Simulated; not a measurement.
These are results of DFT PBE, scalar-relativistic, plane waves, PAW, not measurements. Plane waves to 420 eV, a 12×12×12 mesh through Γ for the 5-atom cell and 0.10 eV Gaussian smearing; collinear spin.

Energies over the elements count from the elements' standard structures at the same level (F₂ as a molecule), with no fitted energy shifts.

**Question.** Suggest a trial structure for a cubic metal made of F and Mo, with a formation energy near −2.11 eV/atom, a density near 5.11 g/cm³ and a net moment near 0.4 μB per atom, in a cell of 5 atoms.

**Answer.** MoF4, space group Im-3m (No. 229). Around Mo lie 8 F at 2.09 Å; F has 2 Mo at 2.09 Å and 6 F at 2.41 Å.

Space group Im-3m (No. 229). a = 4.818 Å, b = 4.818 Å, c = 4.818 Å, α = 90.00°, β = 90.00°, γ = 90.00°
| atom | site | symmetry | x | y | z |
| --- | --- | --- | --- | --- | --- |
| Mo | 2a | m-3m | 0.0000 | 0.0000 | 0.0000 |
| F | 8c | .-3m | 0.2500 | 0.2500 | 0.2500 |

* Volume per atom: 11.18 Å³
* Density: 5.11 g/cm³
* Formation energy: −2.11 eV/atom
* Gap on the 12×12×12 mesh of the 5-atom cell: 0 eV (a metal)
* Net moment per atom: 0.40 μB
* Moment by site: Mo 1.2 μB

The cell was found from a structure generator's guess, not taken from experiment. The answer needn't be unique; the calculation gave this one.

The magnetic state reached may not be the lowest. A structure relaxed within its symmetry needn't be a true minimum. Site moments count only spheres around the atoms; the net moment includes the space between them.

Wall time of the runs with 5 atoms in the input, where recorded: PBE single point, 7.1 s; PBE cell relaxation (2 runs), 32 to 42 s each. They ran on one thread of Intel Xeon at 2.7 GHz. Launch command: `dft run input.yaml --threads 1 --pin off --max-ram 2560MiB --backend cpu --events-out ev --progress --plain --runs-dir out`. Each time covers all that its run computed. The hosts were shared, and the program was a development build.
